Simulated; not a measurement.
# ZrH2 (fluorite): how the settings move a single-point run

Question: which choices in the input matter for ZrH2 (fluorite)?

Computed with an electronic-structure code (reference: DFT PBE, scalar-relativistic, plane waves, PAW, unless a step's input says otherwise).

## (1) Starting point

Symmetry: Fm-3m, No. 225, cubic system. Conventional cell: a = 4.809 Å, b = 4.809 Å, c = 4.809 Å, α = 90.00°, β = 90.00°, γ = 90.00°. Around Zr (site symmetry m-3m) lie 8 H at 2.08 Å. H (site symmetry -43m) has 4 Zr at 2.08 Å as nearest neighbours.

Coordinates:

```
CELL_PARAMETERS angstrom
0.00000 2.40426 2.40426
2.40426 0.00000 2.40426
2.40426 2.40426 0.00000
ATOMIC_POSITIONS crystal
Zr 0.00000 0.00000 0.00000
H 0.25000 0.25000 0.25000
H 0.75000 0.75000 0.75000
```

## (2) The reference run

input.yaml reads:

```yaml
crystal:
  lattice:
    - [0.0, 2.4042559114, 2.4042559114]
    - [2.4042559114, 0.0, 2.4042559114]
    - [2.4042559114, 2.4042559114, 0.0]
  atoms:
    - { symbol: Zr, position: [0.0, 0.0, 0.0] }
    - { symbol: H, position: [0.25, 0.25, 0.25] }
    - { symbol: H, position: [0.75, 0.75, 0.75] }
basis:
  ecutwfc: 420
  ecutrho_ratio: 4
kpoints:
  mp_grid: { grid: [12, 12, 12] }
hamiltonian:
  xc: pbe
scf:
  occupations: { method: gaussian, width: 0.05 }
output:
  forces: true
  stress: true
  eigenvalues: true
```

Command:

```sh
$ dft run input.yaml --threads 2 --pin off --max-ram 2662MiB --backend cpu --events-out ev --progress --plain --runs-dir out
```

## (3) Variant: starting moments, spin_polarized true

input.yaml reads:

```yaml
crystal:
  lattice:
    - [0.0, 2.4042559114, 2.4042559114]
    - [2.4042559114, 0.0, 2.4042559114]
    - [2.4042559114, 2.4042559114, 0.0]
  atoms:
    - { symbol: Zr, position: [0.0, 0.0, 0.0], spin: 0.5 }
    - { symbol: H, position: [0.25, 0.25, 0.25], spin: 0.5 }
    - { symbol: H, position: [0.75, 0.75, 0.75], spin: 0.5 }
basis:
  ecutwfc: 420
  ecutrho_ratio: 4
kpoints:
  mp_grid: { grid: [12, 12, 12] }
hamiltonian:
  xc: pbe
scf:
  occupations: { method: gaussian, width: 0.05 }
output:
  forces: true
  stress: true
magnetization:
  spin_polarized: true
```

## (4) Changing settings: symmetry.detect false, preconditioner resta

Edit input.yaml of step 2 so:

```diff
@@ -9,2 +9,3 @@
     - { symbol: H, position: [0.75, 0.75, 0.75] }
+  symmetry: { detect: false }
 basis:
@@ -18,2 +19,3 @@
   occupations: { method: gaussian, width: 0.05 }
+  mixing: { preconditioner: resta }
 output:
@@ -21,2 +23 @@
   stress: true
-  eigenvalues: true
```

## (5) Variant: symmetry.detect false, dispersion d4

Edit input.yaml of step 2 so:

```diff
@@ -9,2 +9,3 @@
     - { symbol: H, position: [0.75, 0.75, 0.75] }
+  symmetry: { detect: false }
 basis:
@@ -16,2 +17,3 @@
   xc: pbe
+  dispersion: d4
 scf:
@@ -21,2 +23 @@
   stress: true
-  eigenvalues: true
```

## (6) Changed: occupations.method fermi_dirac, occupations.width 0.025

Edit input.yaml of step 2 so:

```diff
@@ -17,3 +17,3 @@
 scf:
-  occupations: { method: gaussian, width: 0.05 }
+  occupations: { method: fermi_dirac, width: 0.025 }
 output:
@@ -21,2 +21,5 @@
   stress: true
-  eigenvalues: true
+  write_density: true
+  write_potential: true
+  elf: true
+  volumetric_format: npy
```

What does the calculation give? Wanted: for each run, ending; energy change; pressure; gap; force.

The runs gave:

| run | ending | energy change | pressure (GPa) | gap (eV) | force (eV/Å) | cycles | time |
| --- | --- | --- | --- | --- | --- | --- | --- |
| reference | converged | 0 | -0.1 | 0.00 | 0.00 | 6 | 0.78 s |
| 1: starting moments, spin_polarized true | converged | 0.0 meV/atom | -0.1 | 0.00 | 0.00 | 10 | 1.9 s |
| 2: symmetry.detect false, preconditioner resta | converged | 0.0 meV/atom | -0.1 | 0.00 | 0.00 | 6 | 11 s |
| 3: symmetry.detect false, dispersion d4 | converged | -153.9 meV/atom (offset of the dispersion model) | -2.9 | 0.00 | 0.00 | 6 | 11 s |
| 4: occupations.method fermi_dirac, occupations.width 0.025 | converged | 0.0 meV/atom (σ→0) | -0.1 | 0.00 | 0.00 | 6 | 1 s |

Times don't compare one to one where runs were asked for different outputs or read a saved state (see the inputs); cycles may leave out searches for a lower state.

Residual by cycle in the longest SCF loop of each run; runs are numbered as in the table. The quantity is the density residual dr2, in eV.

| cycle | reference | run 1 | run 2 | run 3 | run 4 |
| --- | --- | --- | --- | --- | --- |
| 1 | 0.00158 | 1.84 | 0.00158 | 0.00158 | 0.00158 |
| 2 | 6.9e-4 | 0.998 | 2.5e-4 | 6.9e-4 | 6.9e-4 |
| 3 | 1.3e-5 | 0.00812 | 4.5e-6 | 1.5e-5 | 1.3e-5 |
| 4 | 1.7e-6 | 1.3e-4 | 5.0e-7 | 1.9e-6 | 1.8e-6 |
| 5 | 6.4e-8 | 2.0e-5 | 4.8e-9 | 6.4e-8 | 6.3e-8 |
| 6 | 5.2e-10 | 2.3e-6 | 6.5e-11 | 5.0e-10 | 5.1e-10 |
| 7 | - | 3.5e-7 | - | - | - |
| 8 | - | 1.5e-8 | - | - | - |
| 9 | - | 7.7e-12 | - | - | - |
| 10 | - | 8.2e-13 | - | - | - |

**Reading.** Of the converged runs whose energies compare with the reference's, none moves it noticeably. The pressure spans -2.9 to -0.1 GPa over the reference and the converged variants.

Time and hardware: 5 timed runs behind this (inputs of 3 atoms) took 0.78 to 11 s of wall time each (median 1.9 s), on 2 threads of Arm Neoverse V1. Of these: PBE single point, 0.78 s. The hosts were shared, so the times are rough. The program was a development build.
